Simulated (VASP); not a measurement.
## BeTe: single point with PBE+D3(BJ)

The system is BeTe, a slab with vacuum.

```
Be Te
1.0
     4.22600    0.00000    0.00000
    -2.11300    3.65982    0.00000
     0.00000    0.00000   28.00000
Be Te
1 1
Direct
  0.33333 0.66667 0.50766
  0.66667 0.33333 0.49234
```

The cell was built by a generator and needn't be a form met in nature.

```
Program                : VASP 6.6.1
Task                   : single point
Functional             : PBE
Dispersion             : D3(BJ)
Potentials or basis    : VASP PAW PBE potentials, release 64 (Be, Te)
Cutoff                 : 520 eV
k mesh                 : 9 × 9 × 1
Occupations            : gaussian, width 0.02 eV
Spin                   : no spin polarisation
Dipole correction      : yes
Further INCAR settings : ALGO = Fast; EDIFF = 1e-06; NBANDS = 11
```

```
Largest force              : 0.452 eV/Å
Band gap on the k mesh     : 2.96 eV, indirect (least direct gap 3.03 eV)
Dispersion energy per atom : -0.126 eV
```

Forces in eV/Å, atoms in the order of the input:
```
Be   0.000  0.000 -0.452
Te   0.000  0.000  0.452
```

Levels at points of the mesh, in eV from the valence-band top:
| k point | band 1 | band 2 | band 3 | band 4 | band 5 | band 6 | band 7 | band 8 | band 9 |
| --- | --- | --- | --- | --- | --- | --- | --- | --- | --- |
| (0.00, 0.00, 0.00) | -10.24 | -1.42 | -0.27 | -0.27 | 2.96 | 4.41 | 4.75 | 4.75 | 5.51 |

It took 83 s on 1 thread of Intel(R) Xeon(R) Platinum 8488C (Sapphire Rapids), with other jobs on the host, peak memory 0.52 GiB.

Caveat: spin-orbit coupling is left out, which moves the levels of the heavy elements. PBE gaps usually lie below the measured ones, often by a third to a half.
